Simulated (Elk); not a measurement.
# A metal with nuclear charge 79.21 (Au–Hg)

Fractional nuclear charges stand for the mean of neighbouring elements (the virtual-crystal approximation); no such atom exists.

Elk 11.2.3 (with local patches), all-electron APW+lo, LDA, scalar-relativistic bands, R·Kmax = 7.5, lmax = 8, energies extrapolated to zero smearing, Fermi–Dirac smearing of 0.054 eV, spheres of 2.60 bohr, meshes bcc 16×16×16, fcc 15×15×15, hcp 14×14×8; all structures at 20.39 Å³/atom, hcp at c/a = 1.62. For eight real non-magnetic metals such differences agreed with a second LAPW code within 2 meV/atom on the same meshes, but the meshes themselves leave up to 10 meV/atom. N(EF) comes from the interpolated density of states. The volume was set, not relaxed.

| structure | E − E(bcc, no spin) (meV/atom) | N(EF), interpolated DOS (states/eV/atom) |
| --- | --- | --- |
| bcc | 0.0 | 0.33 |
| fcc | -8.7 | 0.33 |
| hcp | -3.8 | ? |

(1) What belongs in the row "hcp", column "N(EF), interpolated DOS (states/eV/atom)"?

Results:

(1) 0.32.

Timing: 3 timed runs behind this took 25 to 59 s of wall time each, on one thread of Arm Neoverse N1. Launch command: `OMP_NUM_THREADS=1 elk`. The hosts were shared with other jobs.
